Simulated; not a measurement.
Crystal: SnS.

```
CELL_PARAMETERS angstrom
2.28523 -2.75952 0.00000
2.28523 2.75952 0.00000
0.00000 0.00000 3.61376
ATOMIC_POSITIONS crystal
Sn 0.00000 0.00000 0.00000
S 0.50000 0.50000 0.50000
```

The cell was built by a generator and needn't be a form met in nature.

| Property | Result |
| --- | --- |
| Program | unnamed code |
| Task | relaxation of cell and atoms |
| Functional | PBEsol0 |
| Potentials or basis | built-in PAW |
| Cutoff | 420 eV (not typed: the program's choice for these potentials) |
| k mesh | 4 × 4 × 4 |
| Occupations | fermi-dirac, width 0.05 eV |
| Spin | no spin polarisation |

At the start: volume 22.79 Å³/atom.

Task: Where does the relaxation end?

Result: It ends after 6 steps and the volume is 21.62 Å³/atom (-5.1 %); space group Cmmm (No. 65, to 0.05 Å).

The path:
```csv
step,energy change (eV),largest force (eV/Å),volume (Å³)
1,0.0000,0.0000,45.58
2,-0.0212,0.0000,41.71
3,-0.0327,0.0000,43.26
4,-0.0329,0.0000,43.18
5,-0.0330,0.0000,43.24
6,-0.0326,0.0000,43.24
```

Final structure:
```cif
data_structure
_symmetry_space_group_name_H-M 'P 1'
_symmetry_Int_Tables_number 1
_cell_length_a 3.5266
_cell_length_b 3.5266
_cell_length_c 3.5523
_cell_angle_alpha 90.000
_cell_angle_beta 90.000
_cell_angle_gamma 101.864
_cell_volume 43.24
loop_
_atom_site_label
_atom_site_type_symbol
_atom_site_fract_x
_atom_site_fract_y
_atom_site_fract_z
_atom_site_occupancy
Sn1 Sn 0.00000 0.00000 0.00000 1
S1 S 0.50000 0.50000 0.50000 1
```

Caveat: the k mesh is coarse (spacing up to 0.45 Å⁻¹), so the values aren't converged, least of all with exact exchange; the plane-wave basis is chosen anew once the cell has moved, so the energies of steps on either side of that aren't comparable; the PAW data sets come from PBE, with cores solved anew for the run's functional, which leaves a small shift of forces and pressure.

Cost: a run of the PBEsol0 cell relaxation behind this (2 atoms in its input) needed 2 min on 2 threads of AMD EPYC (Zen 3), with a peak memory of 0.8 GiB. The command was `dft run input.yaml --threads 2 --pin off --max-ram 5632MiB --backend cpu --events-out ev --progress --plain --runs-dir out`. The host was shared, and the program was a development build.
